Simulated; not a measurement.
ZrSnO4 on the sites of tetragonal HfO2 (relaxed group P2_1/m) (no longer in that coordination), relaxed with r2SCAN. The symmetry is P2_1/m (No. 11, monoclinic); conventional cell a = 5.448 Å, b = 3.480 Å, c = 7.538 Å, β = 101.4°, 11.67 Å³ an atom. Zr is surrounded by 7 O at 2.04–2.38 Å; O is surrounded by 1 Sn at 2.09 Å and 3 Zr at 2.09–2.38 Å; O is surrounded by 3 Zr at 2.04–2.17 Å; Sn is surrounded by 7 O at 2.03–2.38 Å; O is surrounded by 3 Sn at 2.03–2.38 Å and 1 Zr at 2.13 Å; O is surrounded by 3 Sn at 2.04–2.23 Å.

The questions ask for values computed with a plane-wave code on this geometry. Non-magnetic throughout. Whether this structure exists isn't addressed.

Given (6×8×4 mesh): With r2SCAN the valence top lies at D–B (0.45 of the way from D) and the conduction bottom at Γ, 3.37 eV higher; the smallest vertical gap, at Γ, is 3.43 eV.

**Question.** What does PBE+SOC give for the gap (6×8×4 mesh)?

**Answer.** PBE+SOC gives an indirect gap of 2.81 eV, from D–B (0.45 of the way from D) to Γ; the least direct gap is 2.87 eV at Γ. The gap differs by -0.57 eV from r2SCAN's.

**Question.** What does HSE06 give for the gap (4×4×2 mesh)?

**Answer.** With HSE06 the valence top lies at D–B (0.45 of the way from D) and the conduction bottom at Γ, 4.34 eV higher; the smallest vertical gap, at Γ, is 4.39 eV. The gap differs by +0.97 eV from r2SCAN's.

**Question.** What does PBE0 give for the gap (4×4×2 mesh)?

**Answer.** With PBE0 the valence top lies at D–B (0.50 of the way from D) and the conduction bottom at Γ, 5.08 eV higher; the smallest vertical gap, at Γ, is 5.13 eV. The gap differs by +1.70 eV from r2SCAN's.

Only the levels marked +SOC include spin-orbit coupling.

Where an edge lies off the special points, it is a point of the mesh or the k point where a search put PBE's edge or least direct gap, reused for the other functionals, whose own edges may lie a little apart.

The meshes of the hybrids are coarse, so their gaps aren't converged to the digits shown.

PBE's own run along the path (2.81 eV) came before the search for the edges and missed one, so it isn't listed.

Cost: 7 timed runs behind this (inputs of 12 atoms) took 8.5 s to 2.8 min of wall time each (median 42 s), on one NVIDIA H100 GPU, with 2 threads of AMD EPYC 7R13 (Zen 3). For example: PBE band structure, 8.5 s; r2SCAN single point, 11 s; r2SCAN relaxation, 42 s; PBE0 single point, 55 s; HSE06 single point, 81 s; PBE relaxation, 2.8 min. This isn't a like-for-like benchmark. The hosts were shared with other jobs. The program was a development build.
